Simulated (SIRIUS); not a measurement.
# CuO (P-6m2) in SIRIUS: a series of runs, part 3 of 4

SIRIUS 7.12.0. Earlier steps stand in the parts before.

### 5 Equation of state, BLYP, 9.64 Å³/atom

File sirius.json:

```json
{
  "control": {
    "processing_unit": "cpu",
    "std_evp_solver_name": "lapack",
    "gen_evp_solver_name": "lapack",
    "verbosity": 2,
    "print_forces": false,
    "ortho_rf": true,
    "use_second_variation": true,
    "rmt_max": 3.0,
    "num_bands_to_print": 22,
    "save_wf": true
  },
  "parameters": {
    "electronic_structure_method": "full_potential_lapwlo",
    "xc_functionals": ["XC_GGA_X_B88", "XC_GGA_C_LYP"],
    "core_relativity": "dirac",
    "valence_relativity": "iora",
    "num_fv_states": 22,
    "smearing": "fermi_dirac",
    "smearing_width": 0.0018374661,
    "pw_cutoff": 24,
    "gk_cutoff": 4.62,
    "lmax_apw": 12,
    "lmax_rho": 8,
    "lmax_pot": 8,
    "num_mag_dims": 0,
    "auto_rmt": 0,
    "ngridk": [6, 6, 5],
    "shiftk": [0, 0, 0],
    "num_dft_iter": 80,
    "energy_tol": 1e-07,
    "density_tol": 1e-05,
    "use_symmetry": true
  },
  "settings": {"tol_ne": 1e-10},
  "iterative_solver": {"type": "exact"},
  "mixer": {"type": "anderson", "beta": 0.5, "max_history": 8},
  "unit_cell": {
    "lattice_vectors": [[5.3598776583, 0.0, 0.0], [-2.6799388197, 4.6417902158, 0.0], [0.0, 0.0, 5.2309750363]],
    "atom_types": ["Cu", "O"],
    "atom_files": {"Cu": "Cu.json", "O": "O.json"},
    "atoms": {"Cu": [[0.0, 0.0, 0.0]], "O": [[0.6666666667, 0.3333333333, 0.5]]}
  }
}
```

File Cu.json:

```json
{
  "name": "copper",
  "symbol": "Cu",
  "number": 29,
  "mass": 63.546,
  "rmin": 1e-06,
  "rmt": 2.34,
  "nrmt": 800,
  "rinf": 15.61,
  "core": "1s2s2p",
  "valence": [
    {"basis": [{"enu": 0.02, "dme": 0, "n": 0, "auto": 0}, {"enu": 0.02, "dme": 1, "n": 0, "auto": 0}]},
    {"l": 0, "n": 1, "basis": [{"enu": 0.12, "dme": 0, "n": 0, "auto": 0}]},
    {"l": 1, "n": 2, "basis": [{"enu": 0.12, "dme": 0, "n": 0, "auto": 0}]},
    {"l": 2, "n": 3, "basis": [{"enu": 0.12, "dme": 0, "n": 0, "auto": 0}]},
    {"l": 3, "n": 4, "basis": [{"enu": 0.12, "dme": 0, "n": 0, "auto": 0}]}
  ],
  "lo": [
    {"l": 0, "basis": [{"enu": 0.12, "dme": 0, "n": 0, "auto": 0}, {"enu": 0.12, "dme": 1, "n": 0, "auto": 0}]},
    {
      "l": 0,
      "basis": [{"enu": -3.8859, "dme": 0, "n": 3, "auto": 1}, {"enu": -3.8859, "dme": 1, "n": 3, "auto": 1}]
    },
    {
      "l": 0,
      "basis": [{"enu": -3.8859, "dme": 1, "n": 3, "auto": 1}, {"enu": 0.12, "dme": 0, "n": 0, "auto": 0}]
    },
    {"l": 0, "basis": [{"enu": 0.12, "dme": 0, "n": 0, "auto": 0}, {"enu": 3.0421, "dme": 0, "n": 0, "auto": 0}]},
    {"l": 1, "basis": [{"enu": 0.12, "dme": 0, "n": 0, "auto": 0}, {"enu": 0.12, "dme": 1, "n": 0, "auto": 0}]},
    {
      "l": 1,
      "basis": [{"enu": -2.3453, "dme": 0, "n": 3, "auto": 1}, {"enu": -2.3453, "dme": 1, "n": 3, "auto": 1}]
    },
    {
      "l": 1,
      "basis": [{"enu": -2.3453, "dme": 1, "n": 3, "auto": 1}, {"enu": 0.12, "dme": 0, "n": 0, "auto": 0}]
    },
    {"l": 1, "basis": [{"enu": 0.12, "dme": 0, "n": 0, "auto": 0}, {"enu": 3.4804, "dme": 0, "n": 0, "auto": 0}]},
    {"l": 2, "basis": [{"enu": 0.12, "dme": 0, "n": 0, "auto": 0}, {"enu": 0.12, "dme": 1, "n": 0, "auto": 0}]},
    {"l": 2, "basis": [{"enu": 0.12, "dme": 1, "n": 0, "auto": 0}, {"enu": 0.12, "dme": 2, "n": 0, "auto": 0}]},
    {"l": 2, "basis": [{"enu": 0.12, "dme": 0, "n": 0, "auto": 0}, {"enu": 2.969, "dme": 0, "n": 0, "auto": 0}]},
    {"l": 3, "basis": [{"enu": 0.12, "dme": 0, "n": 0, "auto": 0}, {"enu": 0.12, "dme": 1, "n": 0, "auto": 0}]},
    {"l": 3, "basis": [{"enu": 0.12, "dme": 0, "n": 0, "auto": 0}, {"enu": 3.2977, "dme": 0, "n": 0, "auto": 0}]}
  ],
  "free_atom": [... radial grid and density of the free atom, the start of the SCF ...]
}
```

File O.json:

```json
{
  "name": "oxygen",
  "symbol": "O",
  "number": 8,
  "mass": 15.9994,
  "rmin": 1e-06,
  "rmt": 1.56,
  "nrmt": 800,
  "rinf": 11.55,
  "core": "1s",
  "valence": [
    {"basis": [{"enu": 0.02, "dme": 0, "n": 0, "auto": 0}, {"enu": 0.02, "dme": 1, "n": 0, "auto": 0}]},
    {"l": 0, "n": 1, "basis": [{"enu": -0.0972, "dme": 0, "n": 0, "auto": 0}]},
    {"l": 1, "n": 2, "basis": [{"enu": 0.12, "dme": 0, "n": 0, "auto": 0}]},
    {"l": 2, "n": 3, "basis": [{"enu": 0.12, "dme": 0, "n": 0, "auto": 0}]},
    {"l": 3, "n": 4, "basis": [{"enu": 0.12, "dme": 0, "n": 0, "auto": 0}]}
  ],
  "lo": [
    {
      "l": 0,
      "basis": [{"enu": -0.0972, "dme": 0, "n": 0, "auto": 0}, {"enu": -0.0972, "dme": 1, "n": 0, "auto": 0}]
    },
    {
      "l": 0,
      "basis": [{"enu": -0.0972, "dme": 1, "n": 0, "auto": 0}, {"enu": -0.0972, "dme": 2, "n": 0, "auto": 0}]
    },
    {
      "l": 0,
      "basis": [{"enu": -0.0972, "dme": 0, "n": 0, "auto": 0}, {"enu": 4.8338, "dme": 0, "n": 0, "auto": 0}]
    },
    {"l": 1, "basis": [{"enu": 0.12, "dme": 0, "n": 0, "auto": 0}, {"enu": 0.12, "dme": 1, "n": 0, "auto": 0}]},
    {"l": 1, "basis": [{"enu": 0.12, "dme": 1, "n": 0, "auto": 0}, {"enu": 0.12, "dme": 2, "n": 0, "auto": 0}]},
    {"l": 1, "basis": [{"enu": 0.12, "dme": 0, "n": 0, "auto": 0}, {"enu": 5.7906, "dme": 0, "n": 0, "auto": 0}]},
    {"l": 2, "basis": [{"enu": 0.12, "dme": 0, "n": 0, "auto": 0}, {"enu": 0.12, "dme": 1, "n": 0, "auto": 0}]},
    {"l": 2, "basis": [{"enu": 0.12, "dme": 1, "n": 0, "auto": 0}, {"enu": 0.12, "dme": 2, "n": 0, "auto": 0}]},
    {"l": 2, "basis": [{"enu": 0.12, "dme": 0, "n": 0, "auto": 0}, {"enu": 6.5303, "dme": 0, "n": 0, "auto": 0}]},
    {"l": 3, "basis": [{"enu": 0.12, "dme": 0, "n": 0, "auto": 0}, {"enu": 0.12, "dme": 1, "n": 0, "auto": 0}]}
  ],
  "free_atom": [... radial grid and density of the free atom, the start of the SCF ...]
}
```

File sirius_start.json:

```json
{
  "control": {
    "processing_unit": "cpu",
    "std_evp_solver_name": "lapack",
    "gen_evp_solver_name": "lapack",
    "verbosity": 1,
    "print_forces": false,
    "ortho_rf": true,
    "use_second_variation": true,
    "rmt_max": 3.0,
    "num_bands_to_print": 22,
    "save_wf": false
  },
  "parameters": {
    "electronic_structure_method": "full_potential_lapwlo",
    "xc_functionals": ["XC_LDA_X", "XC_LDA_C_PW"],
    "core_relativity": "dirac",
    "valence_relativity": "iora",
    "num_fv_states": 22,
    "smearing": "fermi_dirac",
    "smearing_width": 0.0055123983,
    "pw_cutoff": 24,
    "gk_cutoff": 3.69,
    "lmax_apw": 12,
    "lmax_rho": 8,
    "lmax_pot": 8,
    "num_mag_dims": 0,
    "auto_rmt": 0,
    "ngridk": [2, 2, 2],
    "shiftk": [0, 0, 0],
    "num_dft_iter": 30,
    "energy_tol": 0.01,
    "density_tol": 0.05,
    "use_symmetry": true
  },
  "settings": {"tol_ne": 1e-10},
  "iterative_solver": {"type": "exact"},
  "mixer": {"type": "anderson", "beta": 0.5, "max_history": 8},
  "unit_cell": {
    "lattice_vectors": [[5.3598776583, 0.0, 0.0], [-2.6799388197, 4.6417902158, 0.0], [0.0, 0.0, 5.2309750363]],
    "atom_types": ["Cu", "O"],
    "atom_files": {"Cu": "Cu.json", "O": "O.json"},
    "atoms": {"Cu": [[0.0, 0.0, 0.0]], "O": [[0.6666666667, 0.3333333333, 0.5]]}
  }
}
```

The run is started by

```bash
$ OMP_NUM_THREADS=2 sirius.scf --input=sirius_start.json --output=start.json
$ OMP_NUM_THREADS=2 sirius.scf --input=sirius.json --output=output.json --task=1
```

Wall time 28 s (2 threads of Arm Neoverse V2, shared host); peak memory 0.45 GiB.

The run converged. Its results:

```
Free energy                                       : -47093.0918 eV
Band gap on the k mesh                            : none (metal or under the smearing width)
All electrons inside the program's atomic spheres : Cu 28.00; O 6.96 (radii Cu 2.34, O 1.56 bohr)
```

Caveat: the k mesh is coarse (spacing up to 0.45 Å⁻¹), so the values aren't converged; an odd number of electrons without spin polarisation forces a metal; a magnetic or distorted state may lie lower; the run has no spin polarisation; semilocal functionals often make such compounds metallic where correlation or magnetic order opens a gap, which also shifts bond lengths.

### 6 Equation of state, BLYP, 9.84 Å³/atom (volume scaled by 1.02)

sirius.json: that of step 5 with these lines changed.

```diff
@@ -39,3 +39,3 @@
   "unit_cell": {
-    "lattice_vectors": [[5.3598776583, 0.0, 0.0], [-2.6799388197, 4.6417902158, 0.0], [0.0, 0.0, 5.2309750363]],
+    "lattice_vectors": [[5.3953745713, 0.0, 0.0], [-2.6976872762, 4.6725314442, 0.0], [0.0, 0.0, 5.2656182647]],
     "atom_types": ["Cu", "O"],
```

File Cu.json:

```json
{
  "name": "copper",
  "symbol": "Cu",
  "number": 29,
  "mass": 63.546,
  "rmin": 1e-06,
  "rmt": 2.34,
  "nrmt": 800,
  "rinf": 15.61,
  "core": "1s2s2p",
  "valence": [
    {"basis": [{"enu": 0.01, "dme": 0, "n": 0, "auto": 0}, {"enu": 0.01, "dme": 1, "n": 0, "auto": 0}]},
    {"l": 0, "n": 1, "basis": [{"enu": 0.11, "dme": 0, "n": 0, "auto": 0}]},
    {"l": 1, "n": 2, "basis": [{"enu": 0.11, "dme": 0, "n": 0, "auto": 0}]},
    {"l": 2, "n": 3, "basis": [{"enu": 0.11, "dme": 0, "n": 0, "auto": 0}]},
    {"l": 3, "n": 4, "basis": [{"enu": 0.11, "dme": 0, "n": 0, "auto": 0}]}
  ],
  "lo": [
    {"l": 0, "basis": [{"enu": 0.11, "dme": 0, "n": 0, "auto": 0}, {"enu": 0.11, "dme": 1, "n": 0, "auto": 0}]},
    {
      "l": 0,
      "basis": [{"enu": -3.8959, "dme": 0, "n": 3, "auto": 1}, {"enu": -3.8959, "dme": 1, "n": 3, "auto": 1}]
    },
    {
      "l": 0,
      "basis": [{"enu": -3.8959, "dme": 1, "n": 3, "auto": 1}, {"enu": 0.11, "dme": 0, "n": 0, "auto": 0}]
    },
    {"l": 0, "basis": [{"enu": 0.11, "dme": 0, "n": 0, "auto": 0}, {"enu": 3.0321, "dme": 0, "n": 0, "auto": 0}]},
    {"l": 1, "basis": [{"enu": 0.11, "dme": 0, "n": 0, "auto": 0}, {"enu": 0.11, "dme": 1, "n": 0, "auto": 0}]},
    {
      "l": 1,
      "basis": [{"enu": -2.3553, "dme": 0, "n": 3, "auto": 1}, {"enu": -2.3553, "dme": 1, "n": 3, "auto": 1}]
    },
    {
      "l": 1,
      "basis": [{"enu": -2.3553, "dme": 1, "n": 3, "auto": 1}, {"enu": 0.11, "dme": 0, "n": 0, "auto": 0}]
    },
    {"l": 1, "basis": [{"enu": 0.11, "dme": 0, "n": 0, "auto": 0}, {"enu": 3.4704, "dme": 0, "n": 0, "auto": 0}]},
    {"l": 2, "basis": [{"enu": 0.11, "dme": 0, "n": 0, "auto": 0}, {"enu": 0.11, "dme": 1, "n": 0, "auto": 0}]},
    {"l": 2, "basis": [{"enu": 0.11, "dme": 1, "n": 0, "auto": 0}, {"enu": 0.11, "dme": 2, "n": 0, "auto": 0}]},
    {"l": 2, "basis": [{"enu": 0.11, "dme": 0, "n": 0, "auto": 0}, {"enu": 2.959, "dme": 0, "n": 0, "auto": 0}]},
    {"l": 3, "basis": [{"enu": 0.11, "dme": 0, "n": 0, "auto": 0}, {"enu": 0.11, "dme": 1, "n": 0, "auto": 0}]},
    {"l": 3, "basis": [{"enu": 0.11, "dme": 0, "n": 0, "auto": 0}, {"enu": 3.2877, "dme": 0, "n": 0, "auto": 0}]}
  ],
  "free_atom": [... radial grid and density of the free atom, the start of the SCF ...]
}
```

File O.json:

```json
{
  "name": "oxygen",
  "symbol": "O",
  "number": 8,
  "mass": 15.9994,
  "rmin": 1e-06,
  "rmt": 1.56,
  "nrmt": 800,
  "rinf": 11.55,
  "core": "1s",
  "valence": [
    {"basis": [{"enu": 0.01, "dme": 0, "n": 0, "auto": 0}, {"enu": 0.01, "dme": 1, "n": 0, "auto": 0}]},
    {"l": 0, "n": 1, "basis": [{"enu": -0.1072, "dme": 0, "n": 0, "auto": 0}]},
    {"l": 1, "n": 2, "basis": [{"enu": 0.11, "dme": 0, "n": 0, "auto": 0}]},
    {"l": 2, "n": 3, "basis": [{"enu": 0.11, "dme": 0, "n": 0, "auto": 0}]},
    {"l": 3, "n": 4, "basis": [{"enu": 0.11, "dme": 0, "n": 0, "auto": 0}]}
  ],
  "lo": [
    {
      "l": 0,
      "basis": [{"enu": -0.1072, "dme": 0, "n": 0, "auto": 0}, {"enu": -0.1072, "dme": 1, "n": 0, "auto": 0}]
    },
    {
      "l": 0,
      "basis": [{"enu": -0.1072, "dme": 1, "n": 0, "auto": 0}, {"enu": -0.1072, "dme": 2, "n": 0, "auto": 0}]
    },
    {
      "l": 0,
      "basis": [{"enu": -0.1072, "dme": 0, "n": 0, "auto": 0}, {"enu": 4.8238, "dme": 0, "n": 0, "auto": 0}]
    },
    {"l": 1, "basis": [{"enu": 0.11, "dme": 0, "n": 0, "auto": 0}, {"enu": 0.11, "dme": 1, "n": 0, "auto": 0}]},
    {"l": 1, "basis": [{"enu": 0.11, "dme": 1, "n": 0, "auto": 0}, {"enu": 0.11, "dme": 2, "n": 0, "auto": 0}]},
    {"l": 1, "basis": [{"enu": 0.11, "dme": 0, "n": 0, "auto": 0}, {"enu": 5.7806, "dme": 0, "n": 0, "auto": 0}]},
    {"l": 2, "basis": [{"enu": 0.11, "dme": 0, "n": 0, "auto": 0}, {"enu": 0.11, "dme": 1, "n": 0, "auto": 0}]},
    {"l": 2, "basis": [{"enu": 0.11, "dme": 1, "n": 0, "auto": 0}, {"enu": 0.11, "dme": 2, "n": 0, "auto": 0}]},
    {"l": 2, "basis": [{"enu": 0.11, "dme": 0, "n": 0, "auto": 0}, {"enu": 6.5203, "dme": 0, "n": 0, "auto": 0}]},
    {"l": 3, "basis": [{"enu": 0.11, "dme": 0, "n": 0, "auto": 0}, {"enu": 0.11, "dme": 1, "n": 0, "auto": 0}]}
  ],
  "free_atom": [... radial grid and density of the free atom, the start of the SCF ...]
}
```

sirius_start.json: that of step 5 with these lines changed.

```diff
@@ -39,3 +39,3 @@
   "unit_cell": {
-    "lattice_vectors": [[5.3598776583, 0.0, 0.0], [-2.6799388197, 4.6417902158, 0.0], [0.0, 0.0, 5.2309750363]],
+    "lattice_vectors": [[5.3953745713, 0.0, 0.0], [-2.6976872762, 4.6725314442, 0.0], [0.0, 0.0, 5.2656182647]],
     "atom_types": ["Cu", "O"],
```

Potentials or basis: all-electron FP-LAPW, apw+lo standard.

The run is started by

```bash
$ OMP_NUM_THREADS=2 sirius.scf --input=sirius_start.json --output=start.json
$ OMP_NUM_THREADS=2 sirius.scf --input=sirius.json --output=output.json --task=1
```

Run time: 28 s. Hardware: 2 threads of Arm Neoverse V2, shared host; peak memory 0.45 GiB.

The run converged. Its results:

| Quantity | Value |
| --- | --- |
| Free energy | -47093.1034 eV |
| Band gap on the k mesh | none (metal or under the smearing width) |
| All electrons inside the program's atomic spheres | Cu 27.97; O 6.95 (radii Cu 2.34, O 1.56 bohr) |

Caveat: the k mesh is coarse (spacing up to 0.45 Å⁻¹), so the values aren't converged; an odd number of electrons without spin polarisation forces a metal; a magnetic or distorted state may lie lower; the run has no spin polarisation; semilocal functionals often make such compounds metallic where correlation or magnetic order opens a gap, which also shifts bond lengths.

(Continued in part 4 of 4.)
